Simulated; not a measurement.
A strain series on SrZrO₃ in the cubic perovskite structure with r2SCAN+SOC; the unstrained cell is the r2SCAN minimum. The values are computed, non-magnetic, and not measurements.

Input of the unstrained run:
```yaml
crystal:
  lattice:
    - [4.1476675949, 0.0, 0.0]
    - [0.0, 4.1476675949, 0.0]
    - [0.0, 0.0, 4.1476675949]
  atoms:
    - { symbol: Sr, position: [0.0, 0.0, 0.0] }
    - { symbol: Zr, position: [0.5, 0.5, 0.5] }
    - { symbol: O, position: [0.5, 0.5, 0.0] }
    - { symbol: O, position: [0.5, 0.0, 0.5] }
    - { symbol: O, position: [0.0, 0.5, 0.5] }
kpoints:
  mp_grid: { grid: [6, 6, 6] }
  band_path:
    path: [[0.0, 0.0, 0.0], [0.0, 0.5, 0.0], [0.5, 0.5, 0.0], [0.5, 0.5, 0.5]]
    npoints: 1
hamiltonian:
  xc: r2scan
scf:
  occupations: { method: fixed }
  n_extra_bands: 10
magnetization:
  noncollinear: true
  spin_orbit: true
output:
  forces: true
  stress: true
  eigenvalues: true
```

Its main results, and the levels near the gap at the points of the path (eV from the Fermi energy, bands numbered from 0, names kept under strain):
```
Crystal: 5 atoms, lattice volume = 71.353 Å³
Basis set: ecut = 500 eV, 1839 PW (Γ)
Symmetry: 48 space group operations + 48 with time reversal
Magnetic group: BNS 221.93 (UNI 1595)
k-points: 20 of 216
Free energy (F): -9456.349092 eV
Fermi energy:    8.718294 eV
--- Stress (GPa, compression-positive) ---
       -0.036681       0.000000       0.000000
        0.000000      -0.036681       0.000000
        0.000000       0.000000      -0.036681
  P = ⅓ Tr σ = -0.0367 GPa (-0.367 kbar)
```
```tsv
point	band_34	band_35	band_36	band_37	band_38	band_39	band_40	band_41	band_42	band_43	band_44	band_45
Γ	-0.398	-0.398	-0.278	-0.278	-0.278	-0.278	3.874	3.874	3.874	3.874	3.949	3.949
X	-1.643	-1.643	-0.516	-0.516	-0.415	-0.415	4.320	4.320	6.393	6.393	6.461	6.461
M	-1.439	-1.439	-0.772	-0.772	-0.072	-0.072	6.397	6.397	6.449	6.449	7.189	7.189
R	-0.018	-0.018	0.000	0.000	0.000	0.000	6.785	6.785	6.785	6.785	6.798	6.798
```

Uniaxial -4.0 % along z, other directions held. The input changes in these blocks:
```yaml
crystal:
  lattice:
    - [4.1476675949, 0.0, 0.0]
    - [0.0, 4.1476675949, 0.0]
    - [0.0, 0.0, 3.9817608911]
  atoms:
    - { symbol: Sr, position: [0.0, 0.0, 0.0] }
    - { symbol: Zr, position: [0.5, 0.5, 0.5] }
    - { symbol: O, position: [0.5, 0.5, 0.0] }
    - { symbol: O, position: [0.5, 0.0, 0.5] }
    - { symbol: O, position: [0.0, 0.5, 0.5] }
output:
  forces: true
  stress: true
  eigenvalues: true
  write_density: true
  write_potential: true
  elf: true
  volumetric_format: npy
```

```
Crystal: 5 atoms, lattice volume = 68.499 Å³
Basis set: ecut = 500 eV, 1743 PW (Γ)
Symmetry: 16 space group operations + 16 with time reversal
Magnetic group: BNS 123.340 (UNI 1000)
k-points: 40 of 216
Free energy (F): -9456.209093 eV
Fermi energy:    9.250338 eV
--- Stress (GPa, compression-positive) ---
        3.383608       0.000000       0.000000
        0.000000       3.383608       0.000000
        0.000000       0.000000      16.918678
  P = ⅓ Tr σ = 7.8953 GPa (78.953 kbar)
```
```tsv
point	band_34	band_35	band_36	band_37	band_38	band_39	band_40	band_41	band_42	band_43	band_44	band_45
Γ	-0.373	-0.373	-0.270	-0.270	-0.126	-0.126	3.859	3.859	4.030	4.030	4.086	4.086
X	-1.746	-1.746	-0.469	-0.469	-0.248	-0.248	4.479	4.479	6.491	6.491	6.575	6.575
M	-1.627	-1.627	-0.472	-0.472	-0.160	-0.160	6.537	6.537	6.589	6.589	7.115	7.115
R	-0.069	-0.069	-0.009	-0.009	0.000	0.000	6.786	6.786	6.975	6.975	6.983	6.983
```

r2SCAN+SOC: the gap goes from 3.874 to 3.859 eV (-0.015 eV).

Uniaxial -3.0 % along z, other directions held. The input changes in these blocks:
```yaml
crystal:
  lattice:
    - [4.1476675949, 0.0, 0.0]
    - [0.0, 4.1476675949, 0.0]
    - [0.0, 0.0, 4.023237567]
  atoms:
    - { symbol: Sr, position: [0.0, 0.0, 0.0] }
    - { symbol: Zr, position: [0.5, 0.5, 0.5] }
    - { symbol: O, position: [0.5, 0.5, 0.0] }
    - { symbol: O, position: [0.5, 0.0, 0.5] }
    - { symbol: O, position: [0.0, 0.5, 0.5] }
```

```
Crystal: 5 atoms, lattice volume = 69.212 Å³
Basis set: ecut = 500 eV, 1775 PW (Γ)
Symmetry: 16 space group operations + 16 with time reversal
Magnetic group: BNS 123.340 (UNI 1000)
k-points: 40 of 216
Free energy (F): -9456.273308 eV
Fermi energy:    9.115171 eV
--- Stress (GPa, compression-positive) ---
        2.474815       0.000000       0.000000
        0.000000       2.474815       0.000000
        0.000000       0.000000      12.006506
  P = ⅓ Tr σ = 5.6520 GPa (56.520 kbar)
```
```tsv
point	band_34	band_35	band_36	band_37	band_38	band_39	band_40	band_41	band_42	band_43	band_44	band_45
Γ	-0.380	-0.380	-0.274	-0.274	-0.180	-0.180	3.866	3.866	3.987	3.987	4.045	4.045
X	-1.734	-1.734	-0.479	-0.479	-0.309	-0.309	4.436	4.436	6.466	6.466	6.543	6.543
M	-1.580	-1.580	-0.564	-0.564	-0.138	-0.138	6.499	6.499	6.552	6.552	7.135	7.135
R	-0.055	-0.055	-0.009	-0.009	0.000	0.000	6.786	6.786	6.928	6.928	6.936	6.936
```

r2SCAN+SOC: the gap goes from 3.874 to 3.866 eV (-0.008 eV).

Another run changes these blocks:
```yaml
crystal:
  lattice:
    - [4.1476675949, 0.0, 0.0]
    - [0.0, 4.1476675949, 0.0]
    - [0.0, 0.0, 4.064714243]
  atoms:
    - { symbol: Sr, position: [0.0, 0.0, 0.0] }
    - { symbol: Zr, position: [0.5, 0.5, 0.5] }
    - { symbol: O, position: [0.5, 0.5, 0.0] }
    - { symbol: O, position: [0.5, 0.0, 0.5] }
    - { symbol: O, position: [0.0, 0.5, 0.5] }
output:
  forces: true
  stress: true
  eigenvalues: true
  write_density: true
  write_potential: true
  elf: true
  volumetric_format: npy
```

```
Crystal: 5 atoms, lattice volume = 69.926 Å³
Basis set: ecut = 500 eV, 1791 PW (Γ)
Symmetry: 16 space group operations + 16 with time reversal
Magnetic group: BNS 123.340 (UNI 1000)
k-points: 40 of 216
Free energy (F): -9456.316722 eV
Fermi energy:    8.981398 eV
--- Stress (GPa, compression-positive) ---
        1.602683       0.000000       0.000000
        0.000000       1.602683       0.000000
        0.000000       0.000000       7.568327
  P = ⅓ Tr σ = 3.5912 GPa (35.912 kbar)
```
```tsv
point	band_34	band_35	band_36	band_37	band_38	band_39	band_40	band_41	band_42	band_43	band_44	band_45
Γ	-0.386	-0.386	-0.276	-0.276	-0.222	-0.222	3.872	3.872	3.947	3.947	4.007	4.007
X	-1.705	-1.705	-0.490	-0.490	-0.357	-0.357	4.395	4.395	6.441	6.441	6.513	6.513
M	-1.533	-1.533	-0.644	-0.644	-0.116	-0.116	6.464	6.464	6.516	6.516	7.155	7.155
R	-0.041	-0.041	-0.009	-0.009	0.000	0.000	6.787	6.787	6.880	6.880	6.889	6.889
```

Q: Which strain is this, and what did it do?

A: Uniaxial -2.0 % along z, other directions held, atoms relaxed again. r2SCAN+SOC: the gap goes from 3.874 to 3.872 eV (-0.002 eV).

Another run changes these blocks:
```yaml
crystal:
  lattice:
    - [4.1476675949, 0.0, 0.0]
    - [0.0, 4.1476675949, 0.0]
    - [0.0, 0.0, 4.1061909189]
  atoms:
    - { symbol: Sr, position: [0.0, 0.0, 0.0] }
    - { symbol: Zr, position: [0.5, 0.5, 0.5] }
    - { symbol: O, position: [0.5, 0.5, 0.0] }
    - { symbol: O, position: [0.5, 0.0, 0.5] }
    - { symbol: O, position: [0.0, 0.5, 0.5] }
```

```
Crystal: 5 atoms, lattice volume = 70.639 Å³
Basis set: ecut = 500 eV, 1807 PW (Γ)
Symmetry: 16 space group operations + 16 with time reversal
Magnetic group: BNS 123.340 (UNI 1000)
k-points: 40 of 216
Free energy (F): -9456.341359 eV
Fermi energy:    8.849071 eV
--- Stress (GPa, compression-positive) ---
        0.765681       0.000000       0.000000
        0.000000       0.765681       0.000000
        0.000000       0.000000       3.566124
  P = ⅓ Tr σ = 1.6992 GPa (16.992 kbar)
```
```tsv
point	band_34	band_35	band_36	band_37	band_38	band_39	band_40	band_41	band_42	band_43	band_44	band_45
Γ	-0.392	-0.392	-0.277	-0.277	-0.254	-0.254	3.875	3.875	3.909	3.909	3.974	3.974
X	-1.674	-1.674	-0.502	-0.502	-0.392	-0.392	4.357	4.357	6.417	6.417	6.486	6.486
M	-1.486	-1.486	-0.713	-0.713	-0.094	-0.094	6.429	6.429	6.482	6.482	7.173	7.173
R	-0.027	-0.027	-0.007	-0.007	0.000	0.000	6.788	6.788	6.833	6.833	6.842	6.842
```

Q: Which strain is this, and what did it do?

A: Uniaxial -1.0 % along z, other directions held, atoms relaxed again. r2SCAN+SOC: the gap goes from 3.874 to 3.875 eV (+0.001 eV).

Time and hardware: 5 timed runs behind this (inputs of 5 atoms) took 6.5 to 18 s of wall time each (median 8 s), on one NVIDIA H100 GPU, with 2 threads of AMD EPYC 7R13 (Zen 3). The hosts were shared with other jobs. The program was a development build.
